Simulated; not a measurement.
A crystal relaxed with r2SCAN has space group Pm-3m (No. 221) and a = 4.817 Å.

| atom | site | x | y | z |
| --- | --- | --- | --- | --- |
| Sn | 1a | 0.0000 | 0.0000 | 0.0000 |
| Xx | 1b | 0.5000 | 0.5000 | 0.5000 |
| Ca | 3c | 0.5000 | 0.5000 | 0.0000 |

r2SCAN gives a direct gap of 0.14 eV at Γ. The HSE06 gap is direct at Γ: 0.40 eV. With PBE the bands overlap by 0.06 eV (counted from 1, band 25 peaks at Γ and band 26 bottoms out at Γ–X (0.10 of the way from Γ)): no gap. Meshes: r2SCAN 6×6×6, HSE06 4×4×4, PBE 6×6×6.

**Question.** Which element is Xx?
A. O
B. Se
C. S
D. Te

**Answer.** A. Xx is O: Ca3SnO in the antiperovskite structure. Sn is surrounded by 12 Ca at 3.41 Å; O is surrounded by 6 Ca at 2.41 Å; Ca is surrounded by 2 O at 2.41 Å and 4 Sn at 3.41 Å.

Simulation only: spin-unpolarised, and no claim that this is the phase found in nature.

Spin-orbit coupling is left out, which matters wherever the heavy atoms make up the band edges.

Where an edge lies off the special points, it is a point of the mesh or the k point where a search put PBE's edge or least direct gap, reused for the other functionals, whose own edges may lie a little apart; PBE's own value is read along its path and can be a few hundredths of an eV high.

Gaps or overlaps of about a tenth of an eV are at the limit of these meshes: between the points read a gap can be smaller or closed.

The meshes of the hybrids are coarse, so their gaps aren't converged to the digits shown.

Run times: 6 timed runs behind this (inputs of 5 atoms) needed 1.2 to 31 s of wall time each (median 4 s), on 4 threads of Arm Neoverse V2. Among them: PBE band structure, 1.9 s; r2SCAN single point, 2.8 s; PBE relaxation, 5.2 s; r2SCAN relaxation, 8.3 s; HSE06 single point, 31 s. This isn't a like-for-like benchmark. The hosts were shared, so the times are rough. The program was a development build.
